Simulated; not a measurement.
# Os chain started as a zigzag, moments started antiparallel: period, moment and channels by functional, part 3 of 4

How many channels does the Os chain started as a zigzag, moments started antiparallel carry, and how sure is the answer?

DFT PBE, plane waves, PAW; relaxation of a chain's period (the session's first sound run).

So far, conductance of the lead as this run defines it (G₀): 3.00 in steps 3, 5 and 7.

## 8. Relaxing the period, cutoff 500 eV

This step: DFT r2SCAN, plane waves, PAW; relaxation of a chain's period.

The relaxation is repeated under another functional. r2SCAN also reads the kinetic-energy density; it often gives larger moments and wider gaps than PBE, at a higher cost. Against the first PBE run of this kind, the cutoff is 500 eV against 420.

The input, input.yaml:

```yaml
crystal:
  lattice:
    - [9.0, 0.0, 0.0]
    - [0.0, 7.5, 0.0]
    - [0.0, 0.0, 4.8314892281]
  atoms:
    - { symbol: Os, position: [0.428640322, 0.5, 0.0], spin: 1.5 }
    - { symbol: Os, position: [0.571359678, 0.5, 0.5], spin: -1.5 }
magnetization:
  spin_polarized: true
kpoints:
  mp_grid: { grid: [1, 1, 17] }
scf:
  occupations: { method: fermi_dirac, width: 0.05 }
hamiltonian:
  xc: r2scan
relax:
  cell: { fix: [a, b, alpha, beta, gamma] }
  max_steps: 60
```

The run is started by

```console
> dft run input.yaml --threads 4 --pin off --max-ram 8192MiB --backend cpu --events-out ev --progress --plain --runs-dir out
```

Numbers of over 12 decimals in the logs are rounded to 6 here.

The program printed:

```text
[...]
Crystal: 2 atoms, lattice volume = 326.126 Å³
Basis set: ecut = 500 eV, 8279 PW (Γ), exchange–correlation on 288×240×144 points (64 copies of the dense FFT grid, shifted against one another)
Bands: 22, of which v1, the nominal top of the filled ones, is band 16 counted from 1 (15 counted from 0)
Symmetry: 4 space group operations
[...]
0.000000      -0.156137      -0.000000
        0.000000      -0.000000      -0.019384
  P = ⅓ Tr σ = -0.0727 GPa (-0.727 kbar)
--- Relaxed structure (11 steps of the walk, 11 accepted, 1 SCFs on fresh bases) ---
[...]
cell:  # Å, volume = 249.0504 Å³
    - [9.0, 0, 0]
    - [0, 7.5, 0]
    - [0, 0, 3.689636]
  atoms:
    - { symbol: Os, position: [0.431167, 0.500000, 0] }
    - { symbol: Os, position: [0.568833, 0.500000, 0.5] }
[key lines of the parts left out:]
SCF converged after 10 iterations
Magnetization: 0.9948 μB (16.4974 up, 15.5026 down)
Free energy (F): -22786.956258 eV
Fermi energy:    -0.868695 eV
```

It took 3.9 min on 4 threads of Arm Neoverse V2, shared host; peak memory 1.2 GiB.

Relaxation path:

```tsv
step	energy less that of the first step (eV)	largest force component (eV/Å)	pressure (GPa)	volume (Å³)
1	0.0000	2.4677	-3.16	326.13
2	-1.3075	0.9962	-2.28	315.93
3	-1.7814	0.3935	-0.83	300.11
4	-2.2223	3.0872	-0.21	284.20
5	-2.2642	3.6983	-2.90	277.64
6	-3.1674	0.0588	-1.16	261.74
7	-3.2791	0.6916	-0.18	245.44
8	-3.3745	1.3392	0.73	248.28
9	-3.3987	0.0568	0.08	247.85
10	-3.3994	0.0214	-0.13	249.65
11	-3.3998	0.0058	-0.06	249.05
12*	-3.3972	0.0057	-0.07	249.05
```

Relaxation steps marked * repeat the geometry before them on a plane-wave basis chosen anew for their cell, so energy and pressure can jump there.

Forces are held to the 4 operations that the run works with; a distortion that breaks them can't arise in this run.

```tsv
cell as run	before	after	change
c (Å)	4.831	3.690	-23.6 %
```

The atoms that moved most (Å, along periodic axes as changes of fractional coordinates times the final cell, across vacuum about the mean position):

```tsv
atom	dx	dy	dz	length
Os1	0.023	0.000	0.000	0.023
Os2	-0.023	0.000	0.000	0.023
```

The relaxed structure:

```
Os
1.0
     9.00000    0.00000    0.00000
     0.00000    7.50000    0.00000
     0.00000    0.00000    3.68964
Os
2
Cartesian
  3.8805 3.7500 0.0000
  5.1195 3.7500 1.8448
```

The cell's length comes to 3.690 Å, -1.2 % against the first run, with an absolute moment of 1.06 μB a cell. That is -24 % against the start, more than a small adjustment.

## 9. The wire at its relaxed period, level r2SCAN, cutoff 500 eV

This step: DFT r2SCAN, plane waves, PAW; channels and complex bands of a perfect chain.

The channels are counted again under r2SCAN, at the period that it gave. Its window is narrower, to save time.

The input, input.yaml:

```yaml
crystal:
  lattice:
    - [9.0, 0.0, 0.0]
    - [0.0, 7.5, 0.0]
    - [0.0, 0.0, 3.6896359226]
  atoms:
    - { symbol: Os, position: [0.431167139, 0.5, 0.0], spin: 0.29 }
    - { symbol: Os, position: [0.568832861, 0.5, 0.5], spin: 0.29 }
magnetization:
  spin_polarized: true
kpoints:
  mp_grid: { grid: [1, 1, 22] }
  band_path: { path: ["Γ", Z], npoints: 60 }
scf:
  occupations: { method: fermi_dirac, width: 0.05 }
hamiltonian:
  xc: r2scan
output:
  transmission:
    e_range: [-0.7, 0.7]
    de: 0.035
    kmesh: [1, 1]
    reduced_basis: true
    leads: [[0, 0]]
  dos: { projected: true, e_range: [-6, 4] }
```

The program printed:

```text
[...]
Crystal: 2 atoms, lattice volume = 249.050 Å³
Basis set: ecut = 500 eV, 6355 PW (Γ), exchange–correlation on 288×240×108 points (64 copies of the dense FFT grid, shifted against one another)
Bands: 21, of which v1, the nominal top of the filled ones, is band 16 counted from 1 (15 counted from 0)
Symmetry: 8 space group operations
[...]
k-points: 12 of 22
[...]
--- Transmission ---
  basis      : 711 plane waves across, 5 finite elements along
  points     : 1, standing for a mesh of 1 x 1
[...]
crystal 0  : Os2, at the sites [0, 0], period 3.6896 Å: whole cells are its period
[...]
filled         : 1.0 meV over the level at which it is neutral
    channels       : 2.000000e0 up, 3.000000e0 down
[...]
[key lines of the parts left out:]
SCF converged after 16 iterations
Magnetization: 1.0703 μB (16.5352 up, 15.4648 down)
Free energy (F): -22786.955673 eV
Fermi energy:    -0.851086 eV
```

The job ended after 48 s (4 threads; peak memory 1 GiB; 2.7 min of CPU time).

Table of open channels of the lead by energy, zero at the Fermi level:

```tsv
energy (eV)	spin up	spin down
-0.700	3	3
-0.665	3	3
-0.630	3	3
-0.595	3	3
-0.560	3	3
-0.525	3	3
-0.490	3	3
-0.420	2	3
-0.385	2	3
-0.350	2	3
-0.315	2	3
-0.280	2	3
-0.245	2	3
-0.210	2	3
-0.175	2	3
-0.140	2	3
-0.105	2	3
-0.070	2	3
-0.035	2	3
0.000	2	3
0.035	2	3
0.070	2	3
0.105	2	3
0.140	2	3
0.175	2	3
0.210	2	3
0.245	2	3
0.280	2	3
0.315	2	3
0.350	2	3
0.385	2	3
0.420	2	3
0.490	2	3
0.525	1	3
0.560	1	3
0.595	1	3
0.630	2	3
0.665	2	3
0.700	2	3
```

At the computed energy nearest the Fermi level there are 2 spin-up and 3 spin-down channels, and the thermal average gives 2.50 G₀.

## 10. Comparing the runs

Times are for 4 threads of Arm Neoverse V2, shared host. The runs compared:

```tsv
no.	level	conductance of the lead as this run defines it (G₀)	absolute moment (μB)	time	memory (GiB)
1	PBE	3.000	0	29 s	0.7
2	RPBE	3.000	0	25 s	0.68
3	PBEsol	3.000	0	29 s	0.67
4	r2SCAN	2.500	1.143	48 s	1.0
```

## 11. Relaxing the period, cutoff 1006.82 eV

This step: DFT PBE, plane waves, norm-conserving; relaxation of a chain's period.

The same functional on other atomic datasets tests how far the result hangs on the treatment of the cores. Against the first PBE run of this kind, the cutoff is 1006.82 eV against 420.

The input, input.yaml:

```yaml
crystal:
  lattice:
    - [9.0, 0.0, 0.0]
    - [0.0, 7.5, 0.0]
    - [0.0, 0.0, 4.8314892281]
  atoms:
    - { symbol: Os, position: [0.428640322, 0.5, 0.0], spin: 1.5 }
    - { symbol: Os, position: [0.571359678, 0.5, 0.5], spin: -1.5 }
magnetization:
  spin_polarized: true
kpoints:
  mp_grid: { grid: [1, 1, 17] }
scf:
  occupations: { method: fermi_dirac, width: 0.05 }
hamiltonian:
  xc: pbe
  pseudopotentials: { kind: nc }
relax:
  cell: { fix: [a, b, alpha, beta, gamma] }
  max_steps: 60
```

The program printed:

```text
[...]
Crystal: 2 atoms, lattice volume = 326.126 Å³
Basis set: ecut = 1006.821291 eV, 23693 PW (Γ), exchange–correlation on 192×160×108 points (8 copies of the dense FFT grid, shifted against one another)
Bands: 22, of which v1, the nominal top of the filled ones, is band 16 counted from 1 (15 counted from 0)
Symmetry: 4 space group operations
[...]
0.000000      -0.154528       0.000000
       -0.000000       0.000000      -0.004689
  P = ⅓ Tr σ = -0.0680 GPa (-0.680 kbar)
--- Relaxed structure (9 steps of the walk, 8 accepted, 1 SCFs on fresh bases) ---
[...]
cell:  # Å, volume = 252.1038 Å³
    - [9.0, 0, 0]
    - [0, 7.5, 0]
    - [0, 0, 3.734871]
  atoms:
    - { symbol: Os, position: [0.431638, 0.5, 0] }
    - { symbol: Os, position: [0.568362, 0.5, 0.500000] }
[key lines of the parts left out:]
SCF converged after 5 iterations
Magnetization: 0.0000 μB (16.0000 up, 16.0000 down)
Free energy (F): -5494.621877 eV
Fermi energy:    -0.841527 eV
```

Run time: 2.9 min. Hardware: 4 threads; peak memory 1.4 GiB.

The cell's length comes to 3.735 Å, +0.0 % against the first run, with no moment. That is -23 % against the start, more than a small adjustment.

## 12. Relaxing the period

This step: DFT PBE, plane waves, PAW; relaxation of a chain's period.

No moment formed, so a run without spin should agree; this checks it and saves time.

input.yaml, the sections that differ from step 11:

```yaml
crystal:
  lattice:
    - [9.0, 0.0, 0.0]
    - [0.0, 7.5, 0.0]
    - [0.0, 0.0, 4.8314892281]
  atoms:
    - { symbol: Os, position: [0.428640322, 0.5, 0.0] }
    - { symbol: Os, position: [0.571359678, 0.5, 0.5] }
hamiltonian:
  xc: pbe
# kpoints, scf, relax: as in step 11
# magnetization: removed
```

The program printed:

```text
[...]
Crystal: 2 atoms, lattice volume = 326.126 Å³
Basis set: ecut = 420 eV, 6367 PW (Γ), exchange–correlation on 128×108×72 points (8 copies of the dense FFT grid, shifted against one another)
Bands: 20, of which v1, the nominal top of the filled ones, is band 16 counted from 1 (15 counted from 0)
Symmetry: 8 space group operations
[...]
k-points: 9 of 17
[...]
-0.037669      -0.000000      -0.000000
       -0.000000      -0.155161      -0.000000
       -0.000000      -0.000000       0.003911
  P = ⅓ Tr σ = -0.0630 GPa (-0.630 kbar)
--- Relaxed structure (10 steps of the walk, 9 accepted, 1 SCFs on fresh bases) ---
[...]
cell:  # Å, volume = 251.9912 Å³
    - [9.0, 0, 0]
    - [0, 7.5, 0]
    - [0, 0, 3.733202]
  atoms:
    - { symbol: Os, position: [0.431650, 0.5, 0] }
    - { symbol: Os, position: [0.568350, 0.5, 0.5] }
[key lines of the parts left out:]
SCF converged after 7 iterations
Free energy (F): -22761.294463 eV
Fermi energy:    -0.865464 eV
```

The job ended after 9.2 s (4 threads; peak memory 0.54 GiB; 33 s of CPU time).

The cell's length comes to 3.733 Å, -0.0 % against the first run, with spin left out. That is -23 % against the start, more than a small adjustment.

## 13. Side by side

Times are for 4 threads of Arm Neoverse V2, shared host. The runs compared:

```tsv
no.	level	cell length along the wire (Å)	absolute moment (μB)	time	memory (GiB)
1	PBE	3.733	0	49 s	0.61
2	RPBE	3.751	0	40 s	0.62
3	PBEsol	3.697	0	42 s	0.62
4	r2SCAN	3.690	1.060	3.9 min	1.2
5	PBE, NC files	3.735	0	2.9 min	1.4
6	PBE, no spin	3.733	0	9.2 s	0.54
```

## 14. With spin-orbit coupling

This step: DFT PBE, plane waves, fully relativistic PAW; channels of a perfect chain with spin-orbit coupling.

Spin-orbit coupling mixes the spins and splits bands that cross or touch without it, so it can open or close channels. Fully relativistic datasets take the place of the scalar ones. The window is narrow, since spinor matrices are twice as large.

The input, input.yaml:

```yaml
crystal:
  lattice:
    - [9.0, 0.0, 0.0]
    - [0.0, 7.5, 0.0]
    - [0.0, 0.0, 3.733289844]
  atoms:
    - { symbol: Os, position: [0.431632345, 0.5, 0.0] }
    - { symbol: Os, position: [0.568367655, 0.5, 0.5] }
kpoints:
  mp_grid: { grid: [1, 1, 22] }
  band_path: { path: ["Γ", Z], npoints: 60 }
scf:
  occupations: { method: fermi_dirac, width: 0.05 }
hamiltonian:
  xc: pbe
  pseudopotentials: { kind: paw_fr }
output:
  transmission:
    e_range: [-0.42, 0.42]
    de: 0.035
    kmesh: [1, 1]
    reduced_basis: false
    leads: [[0, 0]]
magnetization:
  noncollinear: true
  spin_orbit: true
```

The program printed:

```text
[...]
non-collinear run that drives no moment, with spin-orbit: no starting moment large enough to seed its density (crystal.atoms[].spin), no starting occupations that ask for one, no magnetisation constraint and no magnetic field, so the semilocal B_xc is pinned to zero
Crystal: 2 atoms, lattice volume = 251.997 Å³
Basis set: ecut = 420 eV, 4927 PW (Γ)
Bands: 40, of which v1, the nominal top of the filled ones, is band 32 counted from 1 (31 counted from 0)
Symmetry: 8 space group operations + 8 with time reversal
[...]
k-points: 12 of 22
Projection manifold: j_resolved (fully-relativistic pseudo-atomic orbitals)
[...]
SCF iter   1: F=—  HF=-22821.269926 eV  |F-HF|=—  |Δ(HF+E_count)|=         —  Δρ=2.91e-2  dr2=4.42e0  dr2_m=0.00e0 (ungated)  ethr=3.10e-3  |M|=0.00e0 ∫|m|=0.00e0 μB  |m|>n=0.0e0 m-floor=0.0e0 τ_xc=0.0e0  β_m=1.00  ⟨swp⟩=8.8  Hψ=1207  notcnv=0
[...]
spin=Noncollinear: LDOS preconditioning applied to the charge; magnetization (m_x, m_y, m_z) channels mix plain (no charge-response kernel on spin).
SCF iter   2: F=—  HF=-22820.635631 eV  |F-HF|=—  |Δ(HF+E_count)|=   6.34e-1  Δρ=2.45e-2  dr2=3.21e0  dr2_m=0.00e0 (ungated)  ethr=3.10e-3  |M|=0.00e0 ∫|m|=0.00e0 μB  |m|>n=0.0e0 m-floor=0.0e0 τ_xc=0.0e0  β_m=0.77  ⟨swp⟩=3.6  Hψ=656  notcnv=0
[...]
SCF iter   9: F=-22819.836568 eV  HF=-22819.836568 eV  |F-HF|=3.70e-8  |Δ(HF+E_count)|=   2.36e-8  Δρ=2.52e-6  dr2=5.26e-8  dr2_m=0.00e0 (ungated)  ethr=3.13e-10  |M|=0.00e0 ∫|m|=0.00e0 μB  |m|>n=0.0e0 m-floor=0.0e0 τ_xc=0.0e0  ⟨swp⟩=3.8  Hψ=652  notcnv=0
SCF 1 converged in 9 iterations: F = -22819.836568 eV  dr2 = 5.26e-8
[...]
transmission: 5 of 5 steps passed
SCF converged after 9 iterations
Magnetization: |M| = 0.0000 μB,  M = (+0.0000, +0.0000, +0.0000) μB
Absolute magnetization: 0.0000 μB (∫|m|)
  site 0: m = (+0.0000, +0.0000, +0.0000) μB, |m| = 0.0000 μB  (R = 0.92 Å)
  site 1: m = (+0.0000, +0.0000, +0.0000) μB, |m| = 0.0000 μB  (R = 0.92 Å)
Free energy (F): -22819.836568 eV
[...]
Internal energy: -22819.807331 eV  (E = F + TS)
E sigma→0 (E₀):  -22819.821949 eV
Entropy (-TS):   -0.029236 eV (-14.618 meV/atom)
Fermi energy:    -0.824166 eV
[...]
--- Band table (eV; the first three rows and the last of 12) ---
  k-point 0: bands = [... 28 lower, -1.9337, -1.9337, -0.6409, -0.6409, -0.3511, -0.3511, -0.3310, -0.3310, ... 4 higher]
  k-point 1: bands = [... 28 lower, -1.9025, -1.9025, -0.6689, -0.6689, -0.5363, -0.5363, -0.2522, -0.2522, ... 4 higher]
  k-point 2: bands = [... 28 lower, -1.8182, -1.8182, -0.9160, -0.9160, -0.6211, -0.6211, -0.1809, -0.1809, ... 4 higher]
  k-point 11: bands = [... 28 lower, -1.8748, -1.8748, -1.8748, -1.8748, -0.1548, -0.1548, -0.1548, -0.1548, ... 4 higher]
--- Transmission ---
  basis      : 595 plane waves across, 5 finite elements along
  points     : 1, standing for a mesh of 1 x 1
[...]
crystal 0  : Os2, at the sites [0, 0], period 3.7333 Å: whole cells are its period
[...]
filled         : 11.6 meV under the level at which it is neutral
    channels       : 6.000000e0 of both spins
[...]
```

The job ended after 10 min (4 threads; peak memory 5.5 GiB; 36 min of CPU time).

This step gave:

```yaml
energy_at_zero_smearing: -22819.8219 eV
conductance_of_the_lead_as_this_run_defines_it: 2.688 G₀
channels_at_the_energy_nearest_the_fermi_level_both_spins: 6
```

Open channels of the lead, both spins against energy, zero at the Fermi level:

```tsv
energy (eV)	open channels of the lead, both spins
-0.420	6
-0.385	6
-0.350	6
-0.315	6
-0.280	6
-0.245	2
-0.210	2
-0.175	2
-0.140	2
-0.105	2
-0.070	2
-0.035	6
0.000	6
0.035	6
0.070	6
0.105	6
0.140	6
0.175	6
0.210	4
0.245	4
0.280	4
0.315	4
0.350	4
0.385	4
0.420	4
```

The slowest values at each energy, most degenerate partners merged, listed up to 1.5 1/Å. The Im kz of the slowest decaying states by energy, zero at the Fermi level:

```tsv
energy (eV)	decay 1 (Å⁻¹)	decay 2 (Å⁻¹)	decay 3 (Å⁻¹)	decay 4 (Å⁻¹)
-0.420	0.309	0.407	0.596	0.945
-0.385	0.310	0.398	0.594	0.940
-0.350	0.310	0.388	0.591	0.936
-0.280	0.312	0.368	0.585	0.926
-0.245	0.0362	0.312	0.358	0.581
-0.210	0.0491	0.313	0.347	0.578
-0.175	0.0548	0.313	0.336	0.575
-0.140	0.0551	0.313	0.325	0.571
-0.070	0.0364	0.301	0.314	0.564
-0.035	0.288	0.314	0.560	0.891
0.000	0.274	0.314	0.556	0.886
0.035	0.258	0.314	0.553	0.881
0.070	0.241	0.314	0.549	0.876
0.140	0.196	0.313	0.541	0.866
0.175	0.154	0.313	0.537	0.861
0.210	0.107	0.313	0.532	0.856
0.245	0.138	0.312	0.528	0.851
0.280	0.159	0.312	0.523	0.845
0.350	0.181	0.311	0.514	0.835
0.385	0.187	0.310	0.508	0.830
0.420	0.190	0.309	0.502	0.824
```

The electronic bands at the labelled points (eV, zero at the Fermi level):

```tsv
point	band 29	band 30	band 31	band 32	band 33	band 34	band 35	band 36
Γ	-1.11	-1.11	0.18	0.18	0.47	0.47	0.49	0.49
halfway	-1.31	-1.31	-0.33	-0.33	-0.03	-0.03	0.89	0.89
Z	-1.05	-1.05	-1.05	-1.05	0.67	0.67	0.67	0.67
```

At the computed energy nearest the Fermi level there are 6 spinor channels, and the thermal average gives 2.69 G₀.

[end of part 3 of 4]

[Logs are printed without paths, hosts, clocks, repeated set-up lines and the standing remarks that a program may print on its own settings, such as how far it seeks lower states.]

[Hosts, paths, dates, database ids (printed as entryN), source tags and the programs' standing remarks are cut or masked in the printed files.]
